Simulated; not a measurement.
# HfSnO4 (tetragonal HfO2 sites, P2_1/m) by several functionals

All numbers come from an electronic-structure code. The calculation is non-magnetic, and the structure need not be a phase that has been made.

A 12-atom cell of HfSnO4 built on tetragonal HfO2 (relaxed group P2_1/m) (no longer in that coordination), relaxed with r2SCAN. Space group P2_1/m (No. 11), monoclinic; a = 5.434 Å, b = 3.457 Å, c = 7.538 Å, β = 102.0° in the conventional setting, 11.54 Å³ an atom. Hf is surrounded by 7 O at 2.03–2.36 Å; O is surrounded by 3 Hf at 2.07–2.36 Å and 1 Sn at 2.09 Å; O is surrounded by 3 Hf at 2.03–2.15 Å; Sn is surrounded by 7 O at 2.04–2.36 Å; O is surrounded by 3 Sn at 2.04–2.36 Å and 1 Hf at 2.12 Å; O is surrounded by 3 Sn at 2.04–2.22 Å.

```
Hf O Sn
1.0
     5.40416    0.00000   -0.57042
     0.00000    3.45684    0.00000
    -0.78298    0.00000    7.49726
Hf O Sn
2 8 2
Direct
  0.26349 0.25000 0.08755
  0.73651 0.75000 0.91245
  0.43551 0.25000 0.86626
  0.56449 0.75000 0.13374
  0.07834 0.75000 0.11622
  0.92166 0.25000 0.88378
  0.42820 0.25000 0.36785
  0.57180 0.75000 0.63215
  0.08349 0.75000 0.62076
  0.91651 0.25000 0.37924
  0.26908 0.25000 0.59013
  0.73092 0.75000 0.40987
```

Band edges at fixed r2SCAN geometry:
```csv
level,k mesh,gap (eV),kind,edges,least direct gap (eV)
PBE,6×8×4,2.78,indirect,D–B (0.50) → Γ,2.80
PBE+SOC,6×8×4,2.76,indirect,D–B (0.50) → Γ,2.81
r2SCAN,6×8×4,3.35,indirect,D–B (0.48) → Γ,3.37
HSE06,4×4×2,4.32,indirect,D–B (0.50) → Γ,4.34
PBE0,4×4×2,5.05,indirect,D–B (0.50) → Γ,5.08
```
PBE: smearing of 0.02 eV; the others have fixed occupations.
Wave cutoffs: 420 eV, 500 eV (r2SCAN).
Points off the special ones are mesh points or PBE's searched band edges, reused at the other levels.

HSE06 gives an indirect gap of 4.32 eV, from D–B (0.50 of the way from D) to Γ; the least direct gap is 4.34 eV at Γ. Spin-orbit coupling changes the PBE gap by -0.01 eV, to 2.76 eV.

r2SCAN covers 37 % of the step from PBE to HSE06. Spin-orbit coupling moves the least or the direct gap by up to 0.01 eV, so it can be left out where a tenth of an eV counts. Direct and least gap lie within 0.04 eV at some levels, so the kind of gap isn't settled.

r2SCAN (ground state on 4×6×4): ε∞: a tensor with principal values 4.25, 4.47, 4.65. Born charges, averaged over directions: Hf +4.91, O -2.43 to -2.07, Sn +4.37 e. The program notes that the ground state's band table doesn't vouch for all the bands that the response reads.

Only the levels marked +SOC include spin-orbit coupling.

The meshes of the hybrids are coarse, so their gaps aren't converged to the digits shown.

Timing: 8 timed runs behind this (inputs of 12 atoms) took 16 s to 4.7 min of wall time each (median 62 s), on one NVIDIA H100 GPU, with 2 threads of AMD EPYC 7R13 (Zen 3). Of these: PBE band structure, 16 s; r2SCAN single point, 27 s; r2SCAN relaxation, 37 s; HSE06 single point, 86 s; PBE0 single point, 90 s; PBE relaxation, 4.7 min. Each time covers all that its run computed. The hosts were shared with other jobs. The program was a development build.
